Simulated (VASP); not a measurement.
## GaAs (distorted zincblende), PBEsol single-point calculation: the unnamed code's output and VASP's

```yaml
crystal:
  lattice:
    - [0.05560, 2.86470, 2.86640]
    - [2.79760, 0.02970, 2.89240]
    - [2.78830, 2.88130, 0.03900]
  atoms:
    - { symbol: Ga, position: [0.00380, 0.99300, 0.99770] }
    - { symbol: As, position: [0.26440, 0.25260, 0.23500] }
```

The unnamed code printed

```
SCF 1 converged in 6 iterations: F = -8556.797261 eV  dr2 = 1.85e-9
  greatest PAW one-centre occupation: 0.999 electrons in one spin orbital (limit 2), on the As atom at site 1 (counted from 0), in its partial waves of l = 2
SCF converged after 6 iterations
Free energy (F): -8556.797261 eV
Harris-Foulkes:  -8556.797261 eV  (|F-HF|=2.03e-9)
Internal energy: -8556.797252 eV  (E = F + TS)
E sigma→0 (E₀):  -8556.797256 eV
Entropy (-TS):   -0.000009 eV (-0.004 meV/atom)
Fermi energy:    8.368937 eV
--- Per-component energies (eV) ---
  E_band       = -316.237728
  E_kinetic    = 219.531426
  E_local      = -3921.752189  (includes V_loc(G=0)·N_el)
  E_nonlocal   = -242.215201
  E_hartree    = 1973.195137
  E_xc         = -147.251668
  E_vxc        = -137.449570  (∫ρ·V_xc dr)
  E_paw        = -3742.842346  (= ΣΔE_a)
  E_vpaw       = -180.743546  (= ΣTr[D̂ρ^β])
  E_aug_tail   = -0.000113  (compensation charges beyond the density's cutoff)
  E_ewald      = -2697.291705
  E_core_change = 1.829407  (= ΣΔE_core)
  E_smearing   = -0.000009  (= −TS)
  E_closure    = 0.000000  (closes the sum)
  Σ components = -8556.797261   (vs F -8556.797261, Δ=0.00e0)
--- Forces (eV/Å), atoms counted from 1 ---
  atom   1  Ga    -0.08503472     0.11600325     0.64752889
  atom   2  As     0.08503581    -0.11600189    -0.64752455
  max |Σ_I F_I| component: 4.34e-6 eV/Å
--- Stress (GPa, compression-positive) ---
        1.714572      -2.708397      -1.583162
       -2.708397      -0.166108       0.114509
       -1.583162       0.114509      -0.323708
  P = ⅓ Tr σ = 0.4083 GPa (4.083 kbar)
--- Band table (eV; the first three rows and the last of 112) ---
  k-point 0: bands = ["-27.1100", "-27.1055", "-27.0993", "-27.0948", "-27.0914", "-6.7639", "-6.7581", "-6.7427", "-6.6765", "-6.6718", "-4.6988", "7.8990", "7.9758", "8.2560", "8.4819", "11.4786", "11.7896", "12.0349"]
  k-point 1: bands = ["-27.1098", "-27.1054", "-27.0992", "-27.0946", "-27.0913", "-6.7792", "-6.7548", "-6.7429", "-6.6767", "-6.6715", "-4.3782", "5.4347", "7.5296", "7.6764", "9.5225", "12.0577", "12.4664", "12.7961"]
  k-point 2: bands = ["-27.1094", "-27.1054", "-27.0991", "-27.0941", "-27.0912", "-6.8188", "-6.7448", "-6.7360", "-6.6754", "-6.6685", "-3.5550", "2.7750", "6.9686", "7.1841", "9.0531", "12.3645", "12.9531", "15.2020"]
  k-point 111: bands = ["-27.1091", "-27.1053", "-27.0988", "-27.0944", "-27.0911", "-6.8289", "-6.7409", "-6.7353", "-6.6749", "-6.6670", "-3.0661", "1.5042", "6.8626", "7.1304", "9.0638", "12.3817", "13.0455", "15.7105"]
```

Datasets and cutoffs are each program's own. VASP's cell holds 18 valence electrons and the unnamed code's 28. The unnamed code's stress includes a Pulay correction; VASP's doesn't.

Q: What does VASP give for the same cell and level of theory?

A: gap between bands v and c on the k mesh 0.24 eV; least direct gap on the k mesh 0.24 eV; pressure 0.6 GPa; largest force 0.67 eV/Å.

From OUTCAR

```
k-points           NKPTS =    112   k-points in BZ     NKDIM =    112   number of bands    NBANDS=     16

   NELECT =      18.0000    total number of electrons

   dimension x,y,z NGX =    30 NGY =   30 NGZ =   30
   dimension x,y,z NGXF=    60 NGYF=   60 NGZF=   60

  energy-cutoff  :      520.00
  volume of cell :       45.20
      direct lattice vectors                 reciprocal lattice vectors
     0.055600000  2.864700000  2.866400000    -0.184370469  0.176030228  0.176520096
     2.797600000  0.029700000  2.892400000     0.180266547 -0.176792299  0.173190790
     2.788300000  2.881300000  0.039000000     0.181450098  0.173871842 -0.177288337

 k-points in reciprocal lattice and weights: KPOINTS created by Atomic Simulation Env
   0.00000000  0.00000000  0.00000000       0.005
   0.16666667 -0.00000000  0.00000000       0.009
   0.33333333 -0.00000000 -0.00000000       0.009
   0.50000000 -0.00000000 -0.00000000       0.005
   0.00000000  0.16666667  0.00000000       0.009
   0.16666667  0.16666667  0.00000000       0.009
   0.33333333  0.16666667  0.00000000       0.009
   0.50000000  0.16666667 -0.00000000       0.009
   ...

 E-fermi :   4.1327

 k-point     1 :       0.0000    0.0000    0.0000
  band No.  band energies     occupation
      1     -10.9980      2.00000
      2     -10.9922      2.00000
      3     -10.9770      2.00000
      4     -10.9100      2.00000
      5     -10.9052      2.00000
      6      -8.9425      2.00000
      7       3.6541      2.00000
      8       3.7326      2.00000
      9       4.0138      1.99478
     10       4.2516      0.00522
     11       7.2241      0.00000
     12       7.5355      0.00000
     13       7.7817      0.00000
     14      11.2021      0.00000
     15      13.6012      0.00000
     16      14.1982      0.00000

 k-point     2 :       0.1667   -0.0000    0.0000
  band No.  band energies     occupation
      1     -11.0217      2.00000
      2     -10.9832      2.00000
      3     -10.9710      2.00000
      4     -10.9110      2.00000
      5     -10.9050      2.00000
      6      -8.6063      2.00000
      7       1.0321      2.00000
      8       3.2706      2.00000
      9       3.5640      2.00000
     10       5.3578      0.00000
     11       7.7841      0.00000
     12       8.1612      0.00000
     13       8.5591      0.00000
     14      12.4322      0.00000
     15      12.5865      0.00000
     16      12.9879      0.00000

 k-point     3 :       0.3333   -0.0000   -0.0000
  band No.  band energies     occupation
      1     -11.0618      2.00000
      2     -10.9706      2.00000
      3     -10.9609      2.00000
      4     -10.9106      2.00000
      5     -10.9017      2.00000
      6      -7.7237      2.00000
      7      -1.6896      2.00000
      8       2.6373      2.00000
      9       3.0145      2.00000
     10       4.9083      0.00000
     11       8.2861      0.00000
     12       8.5923      0.00000
     13      10.9873      0.00000
     14      12.2556      0.00000
     15      13.2640      0.00000
     16      13.5011      0.00000

 k-point     4 :       0.5000   -0.0000   -0.0000
  band No.  band energies     occupation
      1     -11.0799      2.00000
      2     -10.9661      2.00000
      3     -10.9576      2.00000
      4     -10.9086      2.00000
      5     -10.8982      2.00000
      6      -7.0382      2.00000
      7      -3.0239      2.00000
      8       2.3879      2.00000
      9       2.8078      2.00000
     10       4.6726      0.00000
     11       8.2199      0.00000
     12       8.5179      0.00000
     13      11.3578      0.00000
     14      13.9575      0.00000
     15      15.3154      0.00000
     16      15.9054      0.00000

 k-point     5 :       0.0000    0.1667    0.0000
  band No.  band energies     occupation
      1     -11.0184      2.00000
      2     -10.9860      2.00000
      3     -10.9718      2.00000
      4     -10.9103      2.00000
      5     -10.9052      2.00000
      6      -8.6188      2.00000
      7       0.9774      2.00000
      8       3.2826      2.00000
      9       3.6366      2.00000
     10       5.4228      0.00000
     11       7.8321      0.00000
     12       8.2664      0.00000
     13       8.4458      0.00000
     14      12.4052      0.00000
     15      12.6293      0.00000
     16      13.0645      0.00000

 k-point     6 :       0.1667    0.1667    0.0000
  band No.  band energies     occupation
      1     -11.0287      2.00000
      2     -10.9830      2.00000
      3     -10.9654      2.00000
      4     -10.9121      2.00000
      5     -10.9048      2.00000
      6      -8.5229      2.00000
      7       1.0299      2.00000
      8       2.7435      2.00000
      9       2.9043      2.00000
     10       6.3412      0.00000
     11       6.8152      0.00000
     12       8.8328      0.00000
     13       9.2746      0.00000
     14      11.0264      0.00000
     15      13.2529      0.00000
     16      14.4530      0.00000

 ...

  Total        0.5291666     -0.0003506     -0.0453285     -0.7697592      0.0321916     -0.4484804
  in kB       18.7589232     -0.0124305     -1.6068940    -27.2879149      1.1411903    -15.8986011
  external PRESSURE =       5.7131996 kB  Pullay stress =       0.0000000 kB

 POSITION                                       TOTAL-FORCE (eV/Angst)
 -----------------------------------------------------------------------------------
      5.56011      2.91505      2.92196        -0.085173      0.117446      0.652092
      1.37662      1.44203      1.49766         0.085173     -0.117446     -0.652092
 -----------------------------------------------------------------------------------
    total drift:                               -0.000174     -0.000530     -0.000724

  FREE ENERGIE OF THE ION-ELECTRON SYSTEM (eV)
  ---------------------------------------------------
  free  energy   TOTEN  =        -9.0295555102 eV

  energy  without entropy=       -9.0295487961  energy(sigma->0) =       -9.02955215
```
